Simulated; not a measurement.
An input:

```yaml
crystal:
  lattice:
    - [3.3271864908, 0.0, 0.0]
    - [-1.6635932454, 2.8814280242, 0.0]
    - [0.0, 0.0, 5.1344465978]
  atoms:
    - { symbol: Ga, position: [0.3333333333, 0.6666666667, 0.25] }
    - { symbol: Ga, position: [0.6666666667, 0.3333333333, 0.75] }
hamiltonian:
  xc: blyp
  pseudopotentials:
    kind: paw
    paw:
      Ga: "pseudopotentials/Ga.paw"
basis:
  ecutwfc: 420
  fft_grid_basis: typed
kpoints:
  mp_grid: { grid: [13, 13, 7], shift: [0, 0, 0] }
magnetization:
  spin_polarized: false
scf:
  occupations: { method: fermi_dirac, width: 0.1 }
  lower_state_search: "off"
output:
  stress: true
  write_density: true
  write_potential: true
  elf: true
  volumetric_format: npy
```

Output

```
Engine: dft, aarch64-unknown-linux-gnu
Pseudopotentials: kind: paw
Pseudopotential: Ga, paw, valence charge 13, recommended cutoff 420 eV (normal) 
Functional definition: BLYP
  parameter beta = 0.0042
  parameter a = 0.04918
  parameter b = 0.132
  parameter c = 0.2533
  parameter d = 0.349
  exchange = b88_x(beta = beta)
  correlation = lyp_c(a = a, b = b, c = c, d = d)
Crystal: 2 atoms, lattice volume = 49.224 Å³
Basis set: ecut = 420 eV, 965 PW (Γ), exchange–correlation on 48×48×72 points (8 copies of the dense FFT grid, shifted against one another)
Bands: 17, of which v1, the nominal top of the filled ones, is band 13 counted from 1 (12 counted from 0)
Symmetry: 24 space group operations
Space group: P63/mmc (ITA 194), of the structure as read, at distance tolerance 3.7e-5 Å
k-points: 84 of 1183
Non-local potential: Ga, projectors of the file, l = 0: 2, l = 1: 2, l = 2: 3, l = 3: 1
PAW form: soft (Blöchl's): semilocal exchange-correlation on the pseudo side does not see the compensation charge
PAW frozen core: Ga, regenerated for the run's functional, and the local potential with it (the file was generated under x = pbe(κ = 0.804, μ = 0.2195149727645171), c = pbe(β = 0.06672455060314922))
PAW one-centre angular grid: Ga, 590 points (default); XC on 64 Gauss nodes
Initial density: superposition of atomic densities (neutral atoms: chi_scale 0, normalization atom), corrected by the library's trained network
Initial wavefunctions: pseudopotential atomic-orbital guess
Functional: x = b88, c = lyp
SCF iter   1: F=—  HF=-7585.522280 eV  |F-HF|=—  |Δ(HF+E_count)|=         —  Δρ=7.61e-3  dr2=1.83e-2  ethr=1.77e-3  ⟨swp⟩=5.0  Hψ=6124  notcnv=0
SCF iter   2: F=—  HF=-7585.519499 eV  |F-HF|=—  |Δ(HF+E_count)|=   2.78e-3  Δρ=4.62e-3  dr2=8.49e-3  ethr=7.04e-5  ⟨swp⟩=1.0  Hψ=2100  notcnv=0
SCF iter   3: F=—  HF=-7585.518738 eV  |F-HF|=—  |Δ(HF+E_count)|=   7.62e-4  Δρ=6.21e-4  dr2=2.46e-4  ethr=3.26e-5  ⟨swp⟩=2.0  Hψ=1602  notcnv=0
SCF iter   4: F=—  HF=-7585.518772 eV  |F-HF|=—  |Δ(HF+E_count)|=   3.41e-5  Δρ=4.69e-4  dr2=8.00e-5  ethr=9.48e-7  ⟨swp⟩=2.0  Hψ=2491  notcnv=0
SCF iter   5: F=—  HF=-7585.518790 eV  |F-HF|=—  |Δ(HF+E_count)|=   1.80e-5  Δρ=1.84e-4  dr2=9.86e-6  ethr=3.08e-7  ⟨swp⟩=2.0  Hψ=2524  notcnv=0
SCF iter   6: F=—  HF=-7585.518790 eV  |F-HF|=—  |Δ(HF+E_count)|=   2.62e-8  Δρ=4.56e-5  dr2=1.34e-6  ethr=3.79e-8  ⟨swp⟩=2.0  Hψ=2517  notcnv=0
SCF iter   7: F=—  HF=-7585.518791 eV  |F-HF|=—  |Δ(HF+E_count)|=   1.67e-6  Δρ=1.57e-5  dr2=1.41e-7  ethr=5.15e-9  ⟨swp⟩=2.0  Hψ=1692  notcnv=0
SCF iter   8: F=-7585.518792 eV  HF=-7585.518792 eV  |F-HF|=7.91e-10  |Δ(HF+E_count)|=   1.02e-7  Δρ=4.13e-6  dr2=7.69e-9  ethr=3.85e-10  ⟨swp⟩=8.2  Hψ=8549  notcnv=0
SCF 1 converged in 8 iterations: F = -7585.518792 eV  dr2 = 7.69e-9
SCF converged after 8 iterations
Free energy (F): -7585.518792 eV
Harris-Foulkes:  -7585.518792 eV  (|F-HF|=7.91e-10)
Internal energy: -7585.489514 eV  (E = F + TS)
E sigma→0 (E₀):  -7585.504153 eV
Entropy (-TS):   -0.029278 eV (-14.639 meV/atom)
Fermi energy:    7.003780 eV
--- Per-component energies (eV) ---
  E_band       = -138.139358
  E_kinetic    = 226.734864
  E_local      = -3925.662711  (includes V_loc(G=0)·N_el)
  E_nonlocal   = 831.894891
  E_hartree    = 1821.118052
  E_xc         = -135.827552
  E_vxc        = -111.516850  (∫ρ·V_xc dr)
  E_paw        = -3988.588071  (= ΣΔE_a)
  E_vpaw       = -801.821772  (= ΣTr[D̂ρ^β])
  E_aug_tail   = -0.000251  (compensation charges beyond the density's cutoff)
  E_ewald      = -2415.191008
  E_core_change = 0.032272  (= ΣΔE_core)
  E_smearing   = -0.029278  (= −TS)
  E_closure    = 0.000000  (closes the sum)
  Σ components = -7585.518792   (vs F -7585.518792, Δ=0.00e0)
--- Stress (GPa, compression-positive) ---
       -2.241152      -0.000000       0.000000
       -0.000000      -2.241152       0.000000
        0.000000       0.000000      -2.865556
  P = ⅓ Tr σ = -2.4493 GPa (-24.493 kbar)
--- Band table (eV; the first three rows and the last of 84) ---
  k-point 0: bands = ["-7.8866", "-7.8625", "-7.8625", "-7.8529", "-7.8509", "-7.8509", "-7.8443", "-7.8443", "-7.7596", "-7.7596", "-2.2607", "2.6267", "4.4940", "13.8381", "13.8381", "15.5972", "15.5972"]
  k-point 1: bands = ["-7.8843", "-7.8694", "-7.8694", "-7.8539", "-7.8539", "-7.8537", "-7.8327", "-7.8327", "-7.7614", "-7.7614", "-2.1458", "1.7849", "5.5574", "13.9272", "13.9272", "15.5401", "15.5401"]
  k-point 2: bands = ["-7.8780", "-7.8754", "-7.8754", "-7.8614", "-7.8614", "-7.8566", "-7.8133", "-7.8133", "-7.7673", "-7.7673", "-1.8004", "0.6028", "7.3995", "14.0898", "14.1827", "14.1827", "15.3418"]
  k-point 83: bands = ["-7.8895", "-7.8895", "-7.8567", "-7.8359", "-7.8281", "-7.8164", "-7.8116", "-7.8104", "-7.7589", "-7.7558", "3.1494", "3.4662", "5.8376", "6.1021", "6.8980", "7.6270", "13.8598"]
```

The BLYP equation of state behind this (2 atoms in its input) took 2.4 s of wall time on 2 threads (processor not recorded). The program was a development build.
